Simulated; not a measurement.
All numbers below come from DFT PBE, scalar-relativistic, plane waves, PAW. Cutoff 420 eV, Γ-centred meshes of about 0.25 Å⁻¹ or finer for metals and 0.3 Å⁻¹ for insulators (2π included), Gaussian smearing. No spin polarisation.

Relaxed structures of Nb2AlB5, with energies over the first row. Coordination counts B atoms around Al and Nb (those within 1.25 times the shortest such distance or 1.15 times the sum of covalent radii, 1.27 where that leaves under three; a plus sign parts nearer from farther groups; a slash parts the counts of unlike sites).

| # | form | sites | V (Å³/atom) | coordination | ΔE (meV/atom) |
| --- | --- | --- | --- | --- | --- |
| 1 | Cmcm | Al 4c; Nb 4c, 4c; B 4c, 4c, 4c, 4c, 4c | 9.6 | Nb 6+1/12, Al 12 | 0 |
| 2 | P3m1 | Al 1a; Nb 1a, 1a; B 1b, 1c, 1b, 1c, 1b | 9.9 | Nb 9/12, Al 3+6 | 148 |

A further structure, relaxed alike:

```yaml
crystal:
  lattice:
    - [1.54141, 0.88993, 9.54551]
    - [-1.54141, 0.88993, 9.54551]
    - [0.00000, -1.77987, 9.54551]
  atoms:
    - { symbol: Al, position: [0.00000, 0.00000, 0.00000] }
    - { symbol: Nb, position: [0.12019, 0.12019, 0.12019] }
    - { symbol: Nb, position: [0.87982, 0.87982, 0.87982] }
    - { symbol: B, position: [0.72461, 0.72461, 0.72461] }
    - { symbol: B, position: [0.38954, 0.38954, 0.38954] }
    - { symbol: B, position: [0.27539, 0.27539, 0.27539] }
    - { symbol: B, position: [0.61047, 0.61047, 0.61047] }
    - { symbol: B, position: [0.50000, 0.50000, 0.50000] }
```

**Question.** Where does it fall in the ranking, and at what energy?

**Answer.** It falls between rows 1 and 2, 85 meV/atom above row 1, with space group R-3m (No. 166) and 9.8 Å³/atom. Counting B atoms around Al and Nb, this cell has Nb 3+6, Al 12 and row 1 has Nb 6+1/12, Al 12. This cell holds B–B nets (shortest 1.78 Å); row 1 holds B–B chains (shortest 1.73 Å). Around Al lie 12 B at 2.40–2.43 Å; Nb is surrounded by 3 B at 2.22 Å and 6 B at 2.52–2.55 Å; B on a site of symmetry 3m is surrounded by 3 B at 1.78 Å, 3 Al at 2.43 Å and 3 Nb at 2.52 Å; around B on a second site of symmetry 3m lie 3 B at 1.78 Å, 3 Al at 2.40 Å and 3 Nb at 2.55 Å; 1 more site not described.

Trial moments fell under 0.15 μB along the way in Cmcm, R-3m and P3m1; another start might hold them. With atoms moved at random, row 1 came back. Row 2 and the further cell had no clear such test and can be saddle points.

Wall time of the runs with 8 to 16 atoms in the input, where recorded: PBE single point (3 runs), 5.9 to 54 s each; PBE cell relaxation (3 runs), 30 s to 6.5 min each. They ran on one thread of Intel Xeon 6975P-C (Granite Rapids). Launch command: `dft run input.yaml --threads 1 --pin off --max-ram 2560MiB --backend cpu --events-out ev --progress --plain --runs-dir out`. Each time covers all that its run computed. The hosts were shared, so the times are rough. The program was a development build.
